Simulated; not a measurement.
Structure: PtS2 as a 1T monolayer, at its r2SCAN minimum. The sheet's in-plane cell has a = 3.538 Å, b = 3.538 Å (γ = 120.0°), and its outermost atoms lie 2.48 Å apart along the normal. Pt is surrounded by 6 S at 2.39 Å; S is surrounded by 3 Pt at 2.39 Å.

```
Pt S
1.0
     3.53800    0.00000    0.00000
    -1.76900    3.06400    0.00000
     0.00000    0.00000   29.68496
Pt S
1 2
Cartesian
  0.0000 0.0000 9.0000
  0.0000 2.0427 10.2397
  1.7690 1.0213 7.7603
```
The sheet repeats along a and b alone.

The questions ask for values computed with a plane-wave code on this geometry. The cell comes from a prototype generator: it can be a known phase or a hypothetical one. No magnetic order is allowed.

Task: Is there a gap with LDA, and of what kind?

Result: LDA gives an indirect gap of 1.72 eV, from K–Γ (0.50 of the way from K) to Γ–M (0.47 of the way from Γ); the least direct gap is 1.85 eV at Γ–M (0.47 of the way from Γ).

Task: How does the gap change from LDA to PBE+SOC (12×12×1)?

Result: PBE+SOC gives an indirect gap of 1.77 eV, from Γ–M (0.33 of the way from Γ) to Γ–M (0.47 of the way from Γ); the least direct gap is 1.85 eV at Γ–M (0.47 of the way from Γ). Spin-orbit coupling itself accounts for -0.05 eV. The gap differs by +0.05 eV from LDA's.

Task: How does the gap change from LDA to Hartree-Fock (6×6×1)?

Result: Hartree-Fock gives an indirect gap of 8.40 eV, from Γ to Γ–M (0.47 of the way from Γ); the least direct gap is 8.78 eV at Γ–M (0.47 of the way from Γ). The gap differs by +6.68 eV from LDA's.

Task: Order these levels by the gap that they give, smallest first.
A. LDA
B. PBE0
C. HSE06
D. r2SCAN
E. PBE
F. Hartree-Fock

Result: A (1.72 eV), E (1.83 eV), D (2.05 eV), C (2.67 eV), B (3.34 eV), F (8.40 eV).

Only the levels marked +SOC include spin-orbit coupling.

Where an edge lies off the special points, it is a point of the mesh or the k point where a search put PBE's edge or least direct gap, reused for the other functionals, whose own edges may lie a little apart.

The meshes of the hybrids are coarse, so their gaps aren't converged to the digits shown.

Set aside, since their points miss a band edge that the other levels read or their mesh is too coarse: LC-ωPBE.

Wall-clock times with 3 atoms in the input, where recorded: LDA single point, 3.3 s; PBE band structure, 4.8 s; r2SCAN single point, 9.5 s. They ran on 2 threads (processor not recorded). Launch command: `dft run input.yaml --threads 2 --pin off --max-ram 18432MiB --backend cpu --events-out ev --progress --plain --runs-dir out`. This isn't a like-for-like benchmark. The program was a development build.
